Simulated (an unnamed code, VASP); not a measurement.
## Two plane-wave programs on Zn2Cu

Contents of INCAR:

```
SYSTEM = Zn2Cu
PREC = Accurate
ENCUT = 600
EDIFF = 1E-6
ISMEAR = 0
SIGMA = 0.1
LREAL = .FALSE.
LASPH = .TRUE.
NELM = 100
ALGO = Normal
ISIF = 3
LWAVE = .FALSE.
LCHARG = .FALSE.
GGA = PE
IBRION = 2
NSW = 90
EDIFFG = -0.04
```

Contents of KPOINTS:

```
Automatic mesh
0
G
  8 8 8
  0 0 0
```

File POSCAR:

```
Zn2Cu
1.0
   -1.5904191411      1.5904191411      3.9014969555
    1.5904191411     -1.5904191411      3.9014969555
    1.5904191411      1.5904191411     -3.9014969555
Zn Cu
2 1
Direct
    0.6650000000      0.6650000000      0.0000000000
    0.3350000000      0.3350000000      0.0000000000
    0.0000000000      0.0000000000      0.0000000000
```

Input for the unnamed code:

```yaml
crystal:
  lattice:
    - [-1.5904191411, 1.5904191411, 3.9014969555]
    - [1.5904191411, -1.5904191411, 3.9014969555]
    - [1.5904191411, 1.5904191411, -3.9014969555]
  atoms:
    - { symbol: Zn, position: [0.665, 0.665, 0.0] }
    - { symbol: Zn, position: [0.335, 0.335, 0.0] }
    - { symbol: Cu, position: [0.0, 0.0, 0.0] }
basis:
  ecutwfc: 420
kpoints:
  mp_grid: { grid: [8, 8, 8] }
hamiltonian:
  xc: pbe
scf:
  occupations: { method: gaussian, width: 0.1 }
  lower_state_search: "off"
output:
  forces: true
  stress: true
  eigenvalues: true
relax:
  adjacent_minimum: "off"
  f_tol: 0.04
  max_steps: 70
  cell: { stress_tol: 0.4 }
```

Alike in both runs: task relaxation of cell and atoms; functional PBE; k mesh 8 × 8 × 8; occupations gaussian, width 0.1 eV; no spin polarisation.

```csv
,VASP,unnamed code
version,VASP 6.6.1,unnamed code
potentials or method,"VASP PAW PBE potentials, release 64 (Zn, Cu)","scalar-relativistic, plane waves, PAW"
plane-wave cutoff (eV),600,420
valence electrons in the cell,35,43
```

```tsv
	VASP	unnamed code	unnamed code less VASP
gap on the k mesh at the Fermi level, each at its own relaxed structure (eV)	none	none	-
relaxed volume (Å³/atom)	13.58	13.56	-0.020
relaxed cell length with the largest relative difference (Å)	5.001	5.031	+0.0298
energy change over the relaxation (meV/atom)	-47	-45	+2.3
```

A gap of «none» marks a metal or a gap that the smearing closes. The two sets of potentials don't hold the same shells in valence.

Time and hardware:

|  | unnamed code | VASP |
| --- | --- | --- |
| wall time | 115 s | not given |
| run on | 1 thread | 1 core |
| processor | Intel Xeon at 2.5 GHz (Skylake/Cascade Lake) | Intel Xeon Platinum 8559C (Emerald Rapids) |
| launch command | `dft run input.yaml --threads 1 --pin off --max-ram 2560MiB --backend cpu --events-out ev --progress --plain --runs-dir out` | `mpirun -np 1 vasp_std > vasp.out` |

Each time is that of a single run on a shared host, so it is rough. The unnamed code's time covers its whole relaxation, of 11 steps. The unnamed code was a development build.
